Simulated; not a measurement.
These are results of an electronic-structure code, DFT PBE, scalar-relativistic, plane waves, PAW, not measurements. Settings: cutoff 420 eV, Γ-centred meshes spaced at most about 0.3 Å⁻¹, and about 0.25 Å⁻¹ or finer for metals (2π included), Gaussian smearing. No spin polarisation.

Each guess is relaxed in cell and atoms at zero pressure, on a coarse mesh first where it starts far from rest and then on a converged one. The steps can't lower the symmetry of the start, but it can rise. Energies are static (0 K, no zero-point motion).

Two unrelaxed guesses for Y2Be2Pb:

A.

```xyz
5
Lattice="0.0000 4.4485 4.7546 2.6450 0.0000 4.7546 2.6450 4.4485 0.0000" Properties=species:S:1:pos:R:3 pbc="T T T"
Y     1.3225    0.0000    2.3773
Y     1.3225    4.4485    2.3773
Be    1.3225    2.2243    2.3773
Be    3.9675    6.6728    7.1318
Pb    2.6450    4.4485    4.7546
```

B.

```xyz
5
Lattice="4.2193 0.0000 0.0000 0.0000 4.2193 0.0000 0.0000 0.0000 5.7234" Properties=species:S:1:pos:R:3 pbc="T T T"
Y     0.0000    2.1097    2.8617
Y     2.1097    0.0000    2.8617
Be    2.1097    2.1097    1.3736
Be    2.1097    2.1097    4.3498
Pb    0.0000    0.0000    0.0000
```

Problem. Where do they end, and which end is lower?

Solution. B ends lower, by 1.20 eV/atom. A: Fmmm at 22.4 Å³/atom → Fmmm at 35.1 Å³/atom; B: P4/mmm at 20.4 Å³/atom → P4/mmm at 22.8 Å³/atom. Counting all near atoms (those within 1.25 times the shortest distance at each site; a plus sign parts nearer from farther groups), the end of A has Y 6, Be 4, Pb 4 and the end of B has Y 4+4, Be 2, Pb 8+10. End of A. Conventional cell: a = 5.722 Å, b = 10.910 Å, c = 11.245 Å. Y has 2 Be at 2.81 Å, 2 Y at 2.86 Å and 2 Pb at 3.08 Å; Be is surrounded by 2 Y at 2.81 Å and 2 Be at 2.86 Å; Pb has 4 Y at 3.08 Å. End of B. Conventional cell: a = 5.350 Å, c = 3.976 Å. Y is surrounded by 4 Be at 2.85 Å, 4 Pb at 3.33 Å and 6 Y at 3.78–3.98 Å; Be is surrounded by 2 Be at 1.97–2.01 Å and 4 Y at 2.85 Å; Pb is surrounded by 8 Y at 3.33 Å.

Ends held by symmetry can be saddle points. Neither end is the lowest form computed: that has space group C2/m (No. 12) and lies 287 meV/atom below the better end. Even the lowest of the cells shown lies +0.10 eV/atom against the elements. Spin–orbit coupling, which can matter for Pb, is left out. Some types were kept out of the candidates beforehand, so the set may lack a known form.
